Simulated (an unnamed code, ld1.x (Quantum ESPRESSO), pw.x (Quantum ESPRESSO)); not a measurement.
H: does the RRKJ potential hold in the solid?

```json
{
 "Element": "H",
 "Generator": "ld1.x (Quantum ESPRESSO) 7.5",
 "Type": "norm-conserving RRKJ (Kleinman–Bylander form)",
 "Functional": "PBE",
 "Relativity": "scalar-relativistic",
 "Frozen core": "none",
 "Valence charge": "1",
 "Reference configuration": "1s1",
 "Partial waves": "1s (bound): rc 1.15 bohr; 2p channel at 0.2 Ry: rc 1.05 bohr",
 "Local potential": "all-electron potential smoothed inside 1.00 bohr (lloc = -2)",
 "Core correction": "none",
 "rho0": "0.01"
}
```

Atomic tests: cutoffs needed: 100 Ry and 120 Ry (the cutoffs (Ry, on a coarse ladder) from which the occupation-weighted sum of valence levels, in a spherical-Bessel basis at the reference potential, stays within 10 and 1 mRy of its value at 400 Ry); ghost test: no extra level below or beside the all-electron valence levels (s, p, d, f tested) (spherical-Bessel basis up to 400 Ry, 20 bohr box).

Crystal test: sc H in pw.x 7.5, no spin, 18³ k-points, Fermi–Dirac smearing 0.01 Ry, cutoffs 145/580 Ry. The reference is all-electron LAPW (unnamed code) with the same functional, mesh and smearing; V0 and B0 come from Birch–Murnaghan fits to the pressures at five volumes. Errors are pseudo minus all-electron; Δ is the rms difference of the E(V) curves that follow from these fits, minima aligned, over ±6 % about the mean V0. Mesh and smearing are coarse, so the numbers serve the comparison and aren't converged zero-temperature values; the lattice is a test structure that the element need not adopt.

```tsv
V (Å³/atom)	P all-electron (GPa)	P pseudo (GPa)
2.904	6.98	7.27
2.981	3.90	4.20
3.057	1.13	1.44
3.133	-1.36	-1.05
3.210	-3.61	-3.29
```

All-electron: a0 = 1.457 Å (V0 = 3.09 Å³/atom), B0 = 101.5 GPa.

Pseudopotential: mean pressure error (GPa): +0.30; a0 (Å): 1.458; a0 error (%): +0.10; B0 error (%): -1.2; Δ (meV/atom): 0.2.

Question: At the middle volume, how do free energy and pressure move when the wave cutoff is lowered (ecutrho kept at four times it)?

Answer:

```csv
cutoff (Ry),shift of F (meV/atom),shift of P (GPa)
65,+850.6,-54.10
87,+287.4,-53.73
116,+17.1,-8.71
```

The run at the middle volume (220 k-points, 5 iterations) took about 8.2 s on one core of a shared host (Neoverse-V1, 32 threads, 247 GiB, load 28).
